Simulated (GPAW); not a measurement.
# Settings that the conductance of CO in line between two K chains needs, part 2 of 4

Aim: the cheapest settings that leave the conductance of CO in line between two K chains unchanged.

GPAW 26.7.0; GPAW LCAO, PAW setups; Landauer transmission from Green's functions with principal layers (ASE), zero bias.

So far, conductance (G₀): step 2 (base settings) 4.1e-4; step 4 (grid spacing 0.26 Å) 4.3e-4; step 5 (grid spacing 0.22 Å) 4.0e-4; step 6 (grid spacing 0.16 Å) 4.2e-4; step 7 (grid spacing 0.14 Å) 4.1e-4. Also open channels of the lead at the Fermi level (one spin): 1 in steps 2, 3, 4 and 5.

## 9. Varying the periods in a principal layer

A principal layer must be long enough that orbitals couple only to the neighbouring layers.

This step: GPAW LCAO, PAW setups; Landauer transmission from Green's functions with principal layers (ASE), zero bias (GPAW 26.7.0).

File run.py:

```python
import json
import numpy as np
from ase import Atoms
from ase.transport.calculators import TransportCalculator
from gpaw import GPAW, FermiDirac
from gpaw.lcao.tools import get_lcao_hamiltonian
from scipy.linalg import eigh

# The junction with lead layers at both ends, along the third cell vector
device = Atoms(
    ['K', 'K', 'K', 'K', 'K', 'C', 'O', 'K', 'K', 'K', 'K', 'K'],
    positions=[
        [4.50000, 4.50000, 2.05000],
        [4.50000, 4.50000, 6.15000],
        [4.50000, 4.50000, 10.25000],
        [4.50000, 4.50000, 14.35000],
        [4.50000, 4.50000, 18.45000],
        [4.50000, 4.50000, 20.98430],
        [4.50000, 4.50000, 22.14430],
        [4.50000, 4.50000, 24.56850],
        [4.50000, 4.50000, 28.66850],
        [4.50000, 4.50000, 32.76850],
        [4.50000, 4.50000, 36.86850],
        [4.50000, 4.50000, 40.96850]],
    cell=[[9.0, 0.0, 0.0], [0.0, 9.0, 0.0], [0.0, 0.0, 43.0185]],
    pbc=True)

# One principal layer of the lead: the first 1 atoms of the device
lead = Atoms(
    ['K'],
    positions=[
        [4.50000, 4.50000, 2.05000]],
    cell=[[9.0, 0.0, 0.0], [0.0, 9.0, 0.0], [0.0, 0.0, 4.1]],
    pbc=True)

settings = dict(mode='lcao', basis='dzp', xc='LDA', h=0.18,
                occupations=FermiDirac(0.1), maxiter=250,
                mixer=dict(beta=0.1, nmaxold=8, weight=100.0),
                convergence=dict(density=0.0001))
energies = np.arange(-3, 3 + 1e-9, 0.075)
eta = 0.0001
n1, n2 = 1, 1
# k and -k transmit alike, so half of the mesh across the current serves
mesh = [(i, j) for i in range(n1) for j in range(n2) if (i, j) <= (-i % n1, -j % n2)]
weights = np.array([1 if (i, j) == (-i % n1, -j % n2) else 2 for i, j in mesh]) / (n1 * n2)

# [... helper functions left out ...]
fermi_lead = ground_state(lead, (1, 1, 27), 'lead.txt')
fermi_device = ground_state(device, (1, 1, 2), 'device.txt')
# [... loop over the mesh left out, but for ...]
        # Shift the lead onto the potential of the device's first layer
        shift = ((H[:, 0, 0] - H0[:, 0, 0]) / S0[0, 0]).real.mean()
# [...]
kT = 8.617333e-5 * 200
bias = [0.1, 0.2, 0.5, 1.0, 1.5, 2.0]
# [... integrals and printing left out ...]
```

Command:

```console
$ OMP_NUM_THREADS=1 OPENBLAS_NUM_THREADS=2 python run.py
```

What it wrote:

```text
LinAlgError: The leading minor of order 15 of B is not positive definite. The factorization of B could not be completed and no eigenvalues or eigenvectors were computed.
```

The job ended after 2.4 min (2 threads of Intel Xeon 6975P-C (Granite Rapids), shared host; peak memory 2 GiB).

The run ended with an error.

The program's message: “LinAlgError: The leading minor of order 15 of B is not positive definite. The factorization of B could not be completed and no eigenvalues or eigenvectors were computed.”

## 10. Varying the periods in a principal layer

run.py, as its differences from that of step 9:

```diff
@@ -27,8 +27,9 @@
 
-# One principal layer of the lead: the first 1 atoms of the device
+# One principal layer of the lead: the first 2 atoms of the device
 lead = Atoms(
-    ['K'],
+    ['K', 'K'],
     positions=[
-        [4.50000, 4.50000, 2.05000]],
-    cell=[[9.0, 0.0, 0.0], [0.0, 9.0, 0.0], [0.0, 0.0, 4.1]],
+        [4.50000, 4.50000, 2.05000],
+        [4.50000, 4.50000, 6.15000]],
+    cell=[[9.0, 0.0, 0.0], [0.0, 9.0, 0.0], [0.0, 0.0, 8.2]],
     pbc=True)
@@ -47,3 +48,3 @@
 # [... helper functions left out ...]
-fermi_lead = ground_state(lead, (1, 1, 27), 'lead.txt')
+fermi_lead = ground_state(lead, (1, 1, 14), 'lead.txt')
 fermi_device = ground_state(device, (1, 1, 2), 'device.txt')
```

What it wrote:

```text
basis functions: device 216, principal layer 38
Fermi level: lead -1.8736 eV, device -1.7674 eV; lead shifted by -0.0069 eV
largest coupling past the next layer 1.84e-02 eV, largest misfit of the first layer 0.026 eV
  E-E_F (eV)   T (one spin)  channels
    -3.000    6.0073e-04    0.0000
    -2.925    6.1201e-04    0.0000
    -2.850    6.2270e-04    0.0000
    -2.775    6.3276e-04    0.0000
    -2.700    6.4218e-04    0.0000
    -2.625    6.5092e-04    0.0000
    -2.550    6.5896e-04    0.0000
    -2.475    6.6626e-04    0.0000
    -2.400    6.7278e-04    0.0000
    -2.325    6.7850e-04    0.0000
    -2.250    6.8336e-04    0.0000
    -2.175    6.8733e-04    0.0000
    -2.100    6.9034e-04    0.0000
    -2.025    6.9236e-04    0.0000
    -1.950    6.9329e-04    0.0000
    -1.875    6.9308e-04    0.0000
[...]
2.475    1.3228e+00    3.0000
     2.550    1.4161e+00    3.0000
     2.625    1.5061e+00    3.0000
     2.700    1.5940e+00    3.0000
     2.775    1.6803e+00    3.0000
     2.850    1.7637e+00    3.0000
     2.925    1.8406e+00    3.0000
     3.000    1.9052e+00    3.0000
conductance at 200 K: 0.0019628 G0 a cell; thermopower 14.38 uV/K
current from the zero-bias T(E) at 0.1 V: 0.015686 uA
current from the zero-bias T(E) at 0.2 V: 0.033166 uA
current from the zero-bias T(E) at 0.5 V: 0.097285 uA
current from the zero-bias T(E) at 1.0 V: 0.31572 uA
current from the zero-bias T(E) at 1.5 V: 0.53892 uA
current from the zero-bias T(E) at 2.0 V: 0.81786 uA
```

Elapsed: 2.5 min, on 2 threads; peak memory 2.1 GiB.

Numbers from this step:

| Item | Value |
| --- | --- |
| conductance | 0.001963 G₀ |
| thermopower | 14.38 μV/K |
| largest coupling past the next principal layer | 0.01842 eV |
| largest misfit of the first principal layer | 0.02632 eV |
| shift that aligns the lead | -0.006888 eV |
| basis functions of a principal layer | 38 |
| transmission at the Fermi level (one spin) | 0.001827 |

One spin. The transmission, zone mean by energy, zero at the Fermi level:

| energy (eV) | transmission, zone mean |
| --- | --- |
| -3.0000 | 6.0e-4 |
| -2.7750 | 6.3e-4 |
| -2.4750 | 6.7e-4 |
| -2.2500 | 6.8e-4 |
| -2.0250 | 6.9e-4 |
| -1.7250 | 6.9e-4 |
| -1.5000 | 6.7e-4 |
| -1.2750 | 6.3e-4 |
| -0.9750 | 5.2e-4 |
| -0.7500 | 3.0e-4 |
| -0.5250 | 0.0158 |
| -0.2250 | 0.00424 |
| 0.0000 | 0.00183 |
| 0.2250 | 0.00184 |
| 0.5250 | 0.00360 |
| 0.7500 | 0.00843 |
| 0.9750 | 0.0193 |
| 1.2750 | 8.9e-9 |
| 1.5000 | 0.0786 |
| 1.7250 | 0.427 |
| 2.0250 | 0.756 |
| 2.2500 | 1.03 |
| 2.4750 | 1.32 |
| 2.7750 | 1.68 |
| 3.0000 | 1.91 |

Crossings of the lead's bands, unfolded to its shortest repeat. The open channels, zone mean by energy, zero at the Fermi level:

energy (eV), open channels, zone mean and a bar:
```
  -0.7500       0.00 
  -0.5250       1.00 ##########
  -0.2250       1.00 ##########
   0.0000       1.00 ##########
   0.2250       1.00 ##########
   0.5250       1.00 ##########
   0.7500       1.00 ##########
   0.9750       1.00 ##########
   1.2750       1.00 ##########
   1.5000       1.00 ##########
   1.7250       2.00 ####################
   2.0250       3.00 ##############################
   2.2500       3.00 ##############################
   2.4750       3.00 ##############################
   2.7750       3.00 ##############################
   3.0000       3.00 ##############################
```

Not self-consistent under bias; the bias window is split evenly. Current through one cell, from the zero-bias transmission against bias:

| bias (V) | current through one cell, from the zero-bias transmission (μA) |
| --- | --- |
| 0.100 | 0.0157 |
| 0.200 | 0.0332 |
| 0.500 | 0.0973 |
| 1.000 | 0.316 |
| 1.500 | 0.539 |
| 2.000 | 0.818 |

The conductance, 0.00196 G₀, lies 383 % above that of the base run. Couplings past the next layer reach 0.018 eV, too large to drop without error; the matrix elements of the cell's first layer differ from the bulk lead's by up to 0.026 eV. That layer keeps its own values in the calculation, and only beyond it is the lead taken as perfect.

## 11. Varying the periods in a principal layer

run.py, as its differences from that of step 10:

```diff
@@ -27,9 +27,11 @@
 
-# One principal layer of the lead: the first 2 atoms of the device
+# One principal layer of the lead: the first 4 atoms of the device
 lead = Atoms(
-    ['K', 'K'],
+    ['K', 'K', 'K', 'K'],
     positions=[
         [4.50000, 4.50000, 2.05000],
-        [4.50000, 4.50000, 6.15000]],
-    cell=[[9.0, 0.0, 0.0], [0.0, 9.0, 0.0], [0.0, 0.0, 8.2]],
+        [4.50000, 4.50000, 6.15000],
+        [4.50000, 4.50000, 10.25000],
+        [4.50000, 4.50000, 14.35000]],
+    cell=[[9.0, 0.0, 0.0], [0.0, 9.0, 0.0], [0.0, 0.0, 16.4]],
     pbc=True)
@@ -48,3 +50,3 @@
 # [... helper functions left out ...]
-fermi_lead = ground_state(lead, (1, 1, 14), 'lead.txt')
+fermi_lead = ground_state(lead, (1, 1, 7), 'lead.txt')
 fermi_device = ground_state(device, (1, 1, 2), 'device.txt')
```

What it wrote:

```text
basis functions: device 216, principal layer 76
Fermi level: lead -1.8737 eV, device -1.7674 eV; lead shifted by -0.0070 eV
largest coupling past the next layer 1.99e-15 eV, largest misfit of the first layer 0.162 eV
  E-E_F (eV)   T (one spin)  channels
    -3.000    6.3939e-13    0.0000
    -2.925    6.6389e-13    0.0000
    -2.850    6.8906e-13    0.0000
[...]
2.925    1.8689e+00    3.0000
     3.000    1.9250e+00    3.0000
conductance at 200 K: 0.00040598 G0 a cell; thermopower 44.73 uV/K
current from the zero-bias T(E) at 0.1 V: 0.0031695 uA
current from the zero-bias T(E) at 0.2 V: 0.006516 uA
current from the zero-bias T(E) at 0.5 V: 0.019065 uA
current from the zero-bias T(E) at 1.0 V: 0.079622 uA
current from the zero-bias T(E) at 1.5 V: 0.22247 uA
current from the zero-bias T(E) at 2.0 V: 0.48345 uA
```

Elapsed: 2.6 min, on 2 threads; peak memory 2.2 GiB.

The conductance equals that of the base run to 0.2 %. Couplings past the next layer reach 2.0e-15 eV, small enough to drop; the matrix elements of the cell's first layer differ from the bulk lead's by up to 0.16 eV. That layer keeps its own values in the calculation, and only beyond it is the lead taken as perfect.

## 12. Convergence in the periods in a principal layer

The runs and the base run on one axis.

This step: convergence of the conductance (GPAW 26.7.0).

The conductance by periods in a principal layer:

| periods in a principal layer | conductance (G₀) |
| --- | --- |
| 2.000 | 0.00196 |
| 3.000 | 4.1e-4 |
| 4.000 | 4.1e-4 |

## 13. Varying the energy step: de = 0.2

The thermal integrals interpolate T(E), so the step must resolve what lies within a few kT of the Fermi level.

This step: GPAW LCAO, PAW setups; Landauer transmission from Green's functions with principal layers (ASE), zero bias (GPAW 26.7.0).

run.py, as its differences from that of step 11:

```diff
@@ -27,5 +27,5 @@
 
-# One principal layer of the lead: the first 4 atoms of the device
+# One principal layer of the lead: the first 3 atoms of the device
 lead = Atoms(
-    ['K', 'K', 'K', 'K'],
+    ['K', 'K', 'K'],
     positions=[
@@ -33,5 +33,4 @@
         [4.50000, 4.50000, 6.15000],
-        [4.50000, 4.50000, 10.25000],
-        [4.50000, 4.50000, 14.35000]],
-    cell=[[9.0, 0.0, 0.0], [0.0, 9.0, 0.0], [0.0, 0.0, 16.4]],
+        [4.50000, 4.50000, 10.25000]],
+    cell=[[9.0, 0.0, 0.0], [0.0, 9.0, 0.0], [0.0, 0.0, 12.3]],
     pbc=True)
@@ -42,3 +41,3 @@
                 convergence=dict(density=0.0001))
-energies = np.arange(-3, 3 + 1e-9, 0.075)
+energies = np.arange(-3, 3 + 1e-9, 0.2)
 eta = 0.0001
@@ -50,3 +49,3 @@
 # [... helper functions left out ...]
-fermi_lead = ground_state(lead, (1, 1, 7), 'lead.txt')
+fermi_lead = ground_state(lead, (1, 1, 9), 'lead.txt')
 fermi_device = ground_state(device, (1, 1, 2), 'device.txt')
```

What it wrote:

```text
basis functions: device 216, principal layer 57
Fermi level: lead -1.8736 eV, device -1.7674 eV; lead shifted by -0.0069 eV
largest coupling past the next layer 3.39e-07 eV, largest misfit of the first layer 0.043 eV
  E-E_F (eV)   T (one spin)  [channel counts left out]
    -3.000    6.4042e-13
    -2.800    7.0738e-13
    -2.600    7.7940e-13
    -2.400    8.5704e-13
    -2.200    9.4120e-13
    -2.000    1.0332e-12
    -1.800    1.1354e-12
    -1.600    1.2518e-12
    -1.400    1.3906e-12
    -1.200    1.5700e-12
    -1.000    1.8389e-12
    -0.800    2.4286e-12
    -0.600    1.0635e-02
    -0.400    2.1686e-03
    -0.200    1.1332e-03
     0.000    4.1280e-04
[...]
1.600    2.6402e-06
     1.800    4.2256e-01
     2.000    6.9732e-01
     2.200    9.6751e-01
     2.400    1.2157e+00
     2.600    1.4811e+00
     2.800    1.7311e+00
     3.000    1.9250e+00
conductance at 200 K: 0.00034378 G0 a cell; thermopower 65.18 uV/K
current from the zero-bias T(E) at 0.1 V: 0.0025862 uA
current from the zero-bias T(E) at 0.2 V: 0.0051824 uA
current from the zero-bias T(E) at 0.5 V: 0.016946 uA
current from the zero-bias T(E) at 1.0 V: 0.072794 uA
current from the zero-bias T(E) at 1.5 V: 0.20732 uA
current from the zero-bias T(E) at 2.0 V: 0.46476 uA
```

Elapsed: 2.5 min, on 2 threads; peak memory 2.2 GiB.

This step gave:

```
conductance                                    : 3.44e-4 G₀
largest coupling past the next principal layer : 3.39e-7 eV
largest misfit of the first principal layer    : 0.04262 eV
shift that aligns the lead                     : -0.006944 eV
basis functions of a principal layer           : 57
```

One spin. Table of transmission, zone mean by energy, zero at the Fermi level:

| energy (eV) | transmission, zone mean |
| --- | --- |
| -3.00 | 0 |
| -2.80 | 0 |
| -2.40 | 0 |
| -2.20 | 0 |
| -1.80 | 1.1e-12 |
| -1.60 | 1.3e-12 |
| -1.20 | 1.6e-12 |
| -1.00 | 1.8e-12 |
| -0.80 | 2.4e-12 |
| -0.40 | 0.00217 |
| -0.20 | 0.00113 |
| 0.00 | 4.1e-4 |
| 0.20 | 4.9e-7 |
| 0.40 | 6.1e-4 |
| 0.80 | 0.00913 |
| 1.00 | 0.0217 |
| 1.20 | 0.0438 |
| 1.60 | 2.6e-6 |
| 1.80 | 0.423 |
| 2.20 | 0.968 |
| 2.40 | 1.22 |
| 2.80 | 1.73 |
| 3.00 | 1.93 |

Not self-consistent under bias; the bias window is split evenly. Table of current through one cell, from the zero-bias transmission by bias:

| bias (V) | current through one cell, from the zero-bias transmission (nA) |
| --- | --- |
| 0.100 | 2.59 |
| 0.200 | 5.18 |
| 0.500 | 16.9 |
| 1.000 | 72.8 |
| 1.500 | 207 |
| 2.000 | 465 |

The conductance, 3.4e-4 G₀, lies 15 % below that of the base run.

## 14. Energy step: de = 0.1

run.py, as its differences from that of step 13:

```diff
@@ -41,3 +41,3 @@
                 convergence=dict(density=0.0001))
-energies = np.arange(-3, 3 + 1e-9, 0.2)
+energies = np.arange(-3, 3 + 1e-9, 0.1)
 eta = 0.0001
```

What it wrote:

```text
basis functions: device 216, principal layer 57
Fermi level: lead -1.8736 eV, device -1.7674 eV; lead shifted by -0.0069 eV
largest coupling past the next layer 3.39e-07 eV, largest misfit of the first layer 0.043 eV
  E-E_F (eV)   T (one spin)  [channel counts left out]
    -3.000    6.4042e-13
    -2.900    6.7330e-13
    -2.800    7.0738e-13
    -2.700    7.4273e-13
    -2.600    7.7940e-13
    -2.500    8.1747e-13
    -2.400    8.5704e-13
    -2.300    8.9824e-13
    -2.200    9.4120e-13
    -2.100    9.8611e-13
    -2.000    1.0332e-12
    -1.900    1.0828e-12
    -1.800    1.1354e-12
    -1.700    1.1914e-12
    -1.600    1.2518e-12
    -1.500    1.3176e-12
[...]
2.300    1.0854e+00
     2.400    1.2157e+00
     2.500    1.3496e+00
     2.600    1.4811e+00
     2.700    1.6088e+00
     2.800    1.7311e+00
     2.900    1.8434e+00
     3.000    1.9250e+00
conductance at 200 K: 0.00039833 G0 a cell; thermopower 45.82 uV/K
current from the zero-bias T(E) at 0.1 V: 0.0030951 uA
current from the zero-bias T(E) at 0.2 V: 0.0063689 uA
current from the zero-bias T(E) at 0.5 V: 0.018692 uA
current from the zero-bias T(E) at 1.0 V: 0.079347 uA
current from the zero-bias T(E) at 1.5 V: 0.21885 uA
current from the zero-bias T(E) at 2.0 V: 0.47937 uA
```

Run time: 2.5 min. Hardware: 2 threads; peak memory 2.2 GiB.

This step gave:

| Item | Value |
| --- | --- |
| conductance | 3.98e-4 G₀ |

One spin. Transmission, zone mean against energy, zero at the Fermi level:

| energy (eV) | transmission, zone mean |
| --- | --- |
| -3.00 | 0 |
| -2.70 | 0 |
| -2.40 | 0 |
| -2.10 | 0 |
| -1.90 | 1.1e-12 |
| -1.60 | 1.3e-12 |
| -1.30 | 1.5e-12 |
| -1.00 | 1.8e-12 |
| -0.70 | 8.4e-12 |
| -0.40 | 0.00217 |
| -0.10 | 8.1e-4 |
| 0.00 | 4.1e-4 |
| 0.10 | 1.0e-4 |
| 0.40 | 6.1e-4 |
| 0.70 | 0.00545 |
| 1.00 | 0.0217 |
| 1.30 | 0.0591 |
| 1.60 | 2.6e-6 |
| 1.90 | 0.492 |
| 2.10 | 0.860 |
| 2.40 | 1.22 |
| 2.70 | 1.61 |
| 3.00 | 1.93 |

Not self-consistent under bias; the bias window is split evenly. Current through one cell, from the zero-bias transmission against bias:

| bias (V) | current through one cell, from the zero-bias transmission (nA) |
| --- | --- |
| 0.100 | 3.10 |
| 0.200 | 6.37 |
| 0.500 | 18.7 |
| 1.000 | 79.3 |
| 1.500 | 219 |
| 2.000 | 479 |

The conductance, 4.0e-4 G₀, lies 1.9 % below that of the base run.

## 15. Varying the energy step: de = 0.025

run.py, as its differences from that of step 14:

```diff
@@ -41,3 +41,3 @@
                 convergence=dict(density=0.0001))
-energies = np.arange(-3, 3 + 1e-9, 0.1)
+energies = np.arange(-3, 3 + 1e-9, 0.025)
 eta = 0.0001
```

What it wrote:

```text
basis functions: device 216, principal layer 57
Fermi level: lead -1.8736 eV, device -1.7674 eV; lead shifted by -0.0069 eV
largest coupling past the next layer 3.39e-07 eV, largest misfit of the first layer 0.043 eV
  E-E_F (eV)   T (one spin)  [channel counts left out]
    -3.000    6.4042e-13
    -2.975    6.4853e-13
    -2.950    6.5671e-13
[...]
2.975    1.9150e+00
     3.000    1.9250e+00
conductance at 200 K: 0.00041619 G0 a cell; thermopower 43.67 uV/K
current from the zero-bias T(E) at 0.1 V: 0.0032551 uA
current from the zero-bias T(E) at 0.2 V: 0.0066842 uA
current from the zero-bias T(E) at 0.5 V: 0.01931 uA
current from the zero-bias T(E) at 1.0 V: 0.079731 uA
current from the zero-bias T(E) at 1.5 V: 0.2379 uA
current from the zero-bias T(E) at 2.0 V: 0.49942 uA
```

Wall time 2.6 min (2 threads); peak memory 2.2 GiB.

The conductance, 4.2e-4 G₀, lies 2.5 % above that of the base run.

## 16. Varying the energy step: de = 0.0125

run.py, as its differences from that of step 15:

```diff
@@ -41,3 +41,3 @@
                 convergence=dict(density=0.0001))
-energies = np.arange(-3, 3 + 1e-9, 0.025)
+energies = np.arange(-3, 3 + 1e-9, 0.0125)
 eta = 0.0001
```

What it wrote:

```text
basis functions: device 216, principal layer 57
Fermi level: lead -1.8736 eV, device -1.7674 eV; lead shifted by -0.0069 eV
largest coupling past the next layer 3.39e-07 eV, largest misfit of the first layer 0.043 eV
  E-E_F (eV)   T (one spin)  [channel counts left out]
    -3.000    6.4042e-13
    -2.987    6.4446e-13
    -2.975    6.4853e-13
[...]
2.988    1.9191e+00
     3.000    1.9250e+00
conductance at 200 K: 0.0004172 G0 a cell; thermopower 43.57 uV/K
current from the zero-bias T(E) at 0.1 V: 0.0032629 uA
current from the zero-bias T(E) at 0.2 V: 0.0066999 uA
current from the zero-bias T(E) at 0.5 V: 0.019342 uA
current from the zero-bias T(E) at 1.0 V: 0.079751 uA
current from the zero-bias T(E) at 1.5 V: 0.24056 uA
current from the zero-bias T(E) at 2.0 V: 0.50213 uA
```

Run time: 2.6 min. Hardware: 2 threads; peak memory 2.2 GiB.

One spin. The transmission, zone mean by energy, zero at the Fermi level:

| energy (eV) | transmission, zone mean |
| --- | --- |
| -3.0000 | 0 |
| -2.7500 | 0 |
| -2.5000 | 0 |
| -2.2500 | 0 |
| -2.0000 | 1.0e-12 |
| -1.7500 | 1.2e-12 |
| -1.5000 | 1.3e-12 |
| -1.2500 | 1.5e-12 |
| -1.0000 | 1.8e-12 |
| -0.7500 | 3.0e-12 |
| -0.5000 | 0.00618 |
| -0.2500 | 0.00125 |
| 0.0000 | 4.1e-4 |
| 0.2500 | 4.2e-5 |
| 0.5000 | 0.00149 |
| 0.7500 | 0.00711 |
| 1.0000 | 0.0217 |
| 1.2500 | 0.0511 |
| 1.5000 | 0.0814 |
| 1.7500 | 0.417 |
| 2.0000 | 0.697 |
| 2.2500 | 1.02 |
| 2.5000 | 1.35 |
| 2.7500 | 1.67 |
| 3.0000 | 1.93 |

The conductance, 4.2e-4 G₀, lies 2.8 % above that of the base run.

## 17. Convergence in the energy step

The runs and the base run on one axis.

This step: convergence of the conductance (GPAW 26.7.0).

Conductance against energy step:

| energy step (eV) | conductance (G₀) |
| --- | --- |
| 0.0125 | 4.2e-4 |
| 0.0250 | 4.2e-4 |
| 0.0750 | 4.1e-4 |
| 0.1000 | 4.0e-4 |
| 0.2000 | 3.4e-4 |

(Part 2 of 4 ends here.)

[Logs are printed without paths, hosts, clocks, repeated set-up lines and the standing remarks that a program may print on its own settings, such as how far it seeks lower states.]

[Hosts, paths, dates, database ids (printed as entryN), source tags and the programs' standing remarks are cut or masked in the printed files.]
